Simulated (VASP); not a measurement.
Crystal: BeTe.

```
Be Te
1.0
     1.78700   -4.79745    0.00000
     1.78700    4.79745    0.00000
     0.00000    0.00000    3.56915
Be Te
1 1
Direct
  0.50000 0.50000 0.50000
  0.00000 0.00000 0.00000
```

The cell was built by a generator and needn't be a form met in nature.

```yaml
Program: VASP 6.6.1
Task: single point
Functional: PBE
Potentials_or_basis: VASP PAW PBE potentials, release 64 (Be, Te)
Cutoff: 520 eV
k_mesh: 8 × 8 × 8
Occupations: fermi-dirac, width 0.05 eV
Spin: no spin polarisation
```

On this cell: pressure 0.1 GPa; largest force under 0.003 eV/Å; band gap on the k mesh none (metal or under the smearing width).

The same run follows on a disturbed copy (atoms moved at random, drawn with an rms of 0.05 Å):

```xyz
2
Lattice="1.7870 -4.7975 0.0000 1.7870 4.7975 0.0000 0.0000 0.0000 3.5692" Properties=species:S:1:pos:R:3 pbc="T T T"
Be    1.7553   -0.0047    1.8009
Te    0.0133   -0.0313   -0.0130
```

Question: What does the disturbed cell give?

Answer: The energy (extrapolated to zero smearing) moves by +1.6 meV/atom; pressure 0.1 GPa; largest force 0.115 eV/Å; band gap on the k mesh none (metal or under the smearing width).

Forces on the atoms (eV/Å):
```
Be   0.095 -0.010 -0.063
Te  -0.095  0.010  0.063
```

Stress tensor (GPa, compression positive):
```
 0.18  0.01 -0.14
 0.01  0.00  0.00
-0.14  0.00  0.25
```

Of two timed runs behind this (PBE single point; inputs of 2 atoms), the shorter took 54 s of wall time and the longer 2.2 min, on one MPI rank of AMD EPYC 9R45 (Zen 5). Launch command: `mpirun -np 1 vasp_std > vasp.out`. The hosts were shared, so the times are rough.
